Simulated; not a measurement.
**ZnCu2GeS4 single point**

Input file of the program:

```yaml
crystal:
  lattice:
    - [0.0, 5.305453, 0.0]
    - [5.305453, 0.0, 0.0]
    - [2.652726, 2.652726, -5.287452]
  atoms:
    - { symbol: Ge, position: [0.5, 0.5, 0.0] }
    - { symbol: S, position: [0.6301, 0.6301, 0.2572] }
    - { symbol: S, position: [0.3699, 0.8873, 0.7428] }
    - { symbol: S, position: [0.1127, 0.1127, 0.2572] }
    - { symbol: S, position: [0.8873, 0.3699, 0.7428] }
    - { symbol: Cu, position: [0.75, 0.25, 0.5] }
    - { symbol: Cu, position: [0.25, 0.75, 0.5] }
    - { symbol: Zn, position: [0.0, 0.0, 0.0] }
  symmetry: { tolerance: 0.0003 }
kpoints:
  mp_grid: { grid: [6, 6, 6], shift: [0, 0, 0] }
  band_path:
    path:
      - [0.0, 0.0, 0.0]
      - [0.5, 0.5, 0.5]
      - [0.5, 0.5, 0.25]
      - [0.0, 0.5, 0.0]
      - [0.0, 0.0, 0.0]
      - [0.0, 0.0, -0.5]
      - [0.0, 0.37414743, -0.31292628]
      - [0.0, 0.62585257, 0.31292628]
      - [0.0, 0.0, 0.0]
      - [0.5, 0.5, 0.5]
      - [0.37414743, 0.62585257, 0.5]
    npoints: 6
magnetization:
  spin_polarized: false
scf:
  occupations: { method: methfessel_paxton, width: 0.0125 }
  lower_state_search: "off"
  max_iter: 200
hamiltonian:
  pseudopotentials: { kind: paw }
  xc: pbe
basis:
  ecutwfc: 420
  fft_grid_basis: typed
output:
  forces: true
  stress: true
  eigenvalues: true
  bader: true
  populations: true
  elf: true
  write_potential: true
  volumetric_format: npy
  dos:
    e_range: [-12, 8]
    de: 0.05
    projected: { site_lists: { Cu: [Cu], Ge: [Ge], S: [S], Zn: [Zn] } }
checkpoint:
  read: saved_state
```

The saved state is an earlier solution for the same cell, perhaps on another mesh. 

Output (shortened):

```
Pseudopotentials: kind: paw
Pseudopotential: Ge, paw, valence charge 14, recommended cutoff 420 eV (normal), Ge.paw
Pseudopotential: S, paw, valence charge 6, recommended cutoff 420 eV (normal), S.paw
Pseudopotential: Cu, paw, valence charge 19, recommended cutoff 420 eV (normal), Cu.paw
Pseudopotential: Zn, paw, valence charge 12, recommended cutoff 420 eV (normal), Zn.paw
Functional definition: PBE
  exchange = pbe_x(kappa = kappa, mu = beta*pi^2/3)
  correlation = pbe_c(beta = beta)
Crystal: 8 atoms, lattice volume = 148.830 Å³
Basis set: ecut = 420 eV, 2913 PW (Γ), exchange–correlation on 72×72×90 points (8 copies of the dense FFT grid, shifted against one another)
Bands: 53, of which v1, the nominal top of the filled ones, is band 44 counted from 1 (43 counted from 0)
Symmetry: 8 space group operations
Space group: I-42m (ITA 121), of the structure as read, at distance tolerance 1.6e-3 Å
k-points: 30 of 216 (time reversal used)
Initial density: read from a saved state, or passed on in memory by an earlier SCF of this step, an earlier step, the calling program or the single point that the run made first
Functional: x = pbe(κ = 0.804, μ = 0.2195), c = pbe(β = 0.0667)
SCF iter   1: F=—  Δρ=6.23e-4  dr2=4.72e-4
SCF iter   2: F=—  S|Δr|=    0.00e0  Δρ=2.66e-4  dr2=9.98e-5
SCF iter   3: F=—  S|Δr|=    0.00e0  Δρ=2.35e-4  dr2=5.91e-5
SCF iter   4: F=—  S|Δr|=    0.00e0  Δρ=6.63e-5  dr2=8.59e-6
SCF iter   5: F=—  S|Δr|=    0.00e0  Δρ=2.82e-5  dr2=7.83e-7
SCF iter   6: F=-24475.9468 eV  S|Δr|=    0.00e0  Δρ=5.91e-6  dr2=3.38e-8
Free energy (F): -24475.9468 eV
Harris-Foulkes:  -24475.9468 eV  (|F-HF|=2.43e-8)
Internal energy: -24475.9468 eV  (E = F + TS)
E sigma→0 (E₀):  -24475.9468 eV
Entropy (-TS):    0.0000 eV (-0.004 meV/atom)
Fermi energy:    8.3110 eV
--- Per-component energies (eV) ---
  E_band       = -1136.2388
  E_kinetic    = 1270.7206
  E_local      = -16203.9452  (includes V_loc(G=0)·N_el)
  E_nonlocal   = 1935.1508
  E_hartree    = 7101.6917
  E_xc         = -779.4593
  E_vxc        = -696.4559  (∫ρ·V_xc dr)
  E_paw        = -9581.4583  (= ΣΔE_a)
  E_vpaw       = -1645.1141  (= ΣTr[D̂ρ^β])
  E_aug_tail   = 0.0005  (compensation charges beyond the density's cutoff)
  E_ewald      = -8218.6476
  E_smearing   =  0.0000  (= −TS)
--- Forces (eV/Å), atoms counted from 1 ---
  atom   1  Ge     0.0000     0.0000     0.0000
  atom   2  S     -0.8286    -0.8286    -0.0837
  atom   3  S     -0.8286     0.8286     0.0837
  atom   4  S      0.8286     0.8286    -0.0837
  atom   5  S      0.8286    -0.8286     0.0837
  atom   6  Cu     0.0000     0.0000     0.0000
  atom   7  Cu     0.0000     0.0000     0.0000
  atom   8  Zn     0.0000     0.0000     0.0000
--- Stress (GPa, compression-positive) ---
        1.9131       0.0000       0.0000
        0.0000       1.9131       0.0000
        0.0000       0.0000       2.9793
  P = ⅓ Tr σ = 2.2685 GPa (22.685 kbar)
--- Bader charges: 8 sites ---
  site symbol  charge [e]  shift [e]
     0     Ge      1.1384     0.0007
     1      S     -0.7501     0.0019
     2      S     -0.7501     0.0019
     3      S     -0.7501     0.0019
     4      S     -0.7501     0.0019
     5     Cu      0.4950     0.0009
     6     Cu      0.4950     0.0009
     7     Zn      0.8721     0.0066
```

Origin: a known structure type with other elements, at an estimated volume, so it need not be a known compound.

Time and hardware: the run behind this (8 atoms in its input) took 2.3 min of wall time on one thread (processor not recorded). The program was a development build.
